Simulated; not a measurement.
# LiAcS2 (NaFeO2-type structure)

Computed with an electronic-structure code (plane waves, PAW, 600 eV cutoff): PBEsol, scalar-relativistic, no spin polarisation, Γ-centred 6×6×6 mesh, 0.05 eV Gaussian smearing; PAW files: the program's generated set soft_2.

```xyz
4
Lattice="2.1322 1.2310 6.0926 -2.1322 1.2310 6.0926 0.0000 -2.4621 6.0926" Properties=species:S:1:pos:R:3 pbc="T T T"
Li    0.0000    0.0000    9.1389
Ac    0.0000    0.0000    0.0000
S     0.0000    0.0000    4.4735
S     0.0000    0.0000   13.8042
```

The start was a prototype's sites filled with these elements, not a measured cell.

The cell has space group R-3m (read at 0.01 Å). In it the stress is -0.06, -0.06, -0.05, 0.00, 0.00, 0.00 GPa and the largest force component 0.000 eV/Å. Each change below starts from this cell, without further relaxation. Stress is in GPa, positive in compression, in the order xx, yy, zz, yz, xz, xy; energies are counted from the cell above.

Q: What happens when atom 3 (S) is moved by 0.05 Å along y?

A: The energy changes by 4.3 meV per cell, and the force on it along the shift is -0.171 eV/Å (−F/u = 3.42 eV/Å²). Stress: 0.35, -0.42, -0.01, 0.47, 0.00, 0.00. The gap on the mesh goes from 2.20 eV to 2.19 eV.
```tsv
atom	Fx (eV/Å)	Fy	Fz
Li1	0.000	0.003	-0.001
Ac2	0.000	0.111	0.011
S3	0.000	-0.171	-0.009
S4	0.000	0.057	0.000
```
In a harmonic crystal the energy would rise by −½F·u = ½ × 3.42 × 0.05² eV = 4.3 meV, which matches.

Q: A single strain component, atoms carried along, gave the stress 0.34, 1.14, 0.41, -0.12, 0.00, 0.00. Which component, and about how large?

A: An engineering strain of -1 % in yy; the energy changes by 3.2 meV per cell.

Kohn–Sham gaps of semilocal functionals lie under measured ones, often by a third or more. Spin–orbit coupling, which matters for such heavy elements, is left out.

Cost: 3 timed runs behind this (PBEsol single point; inputs of 4 atoms) took 8.3 to 19 s of wall time each, on 4 threads of Arm Neoverse N1. Launch command: `dft run input.yaml --threads 4 --pin off --max-ram 4096MiB --backend cpu --events-out ev --progress --plain --runs-dir out`. The hosts were shared with other jobs. The program was a development build.
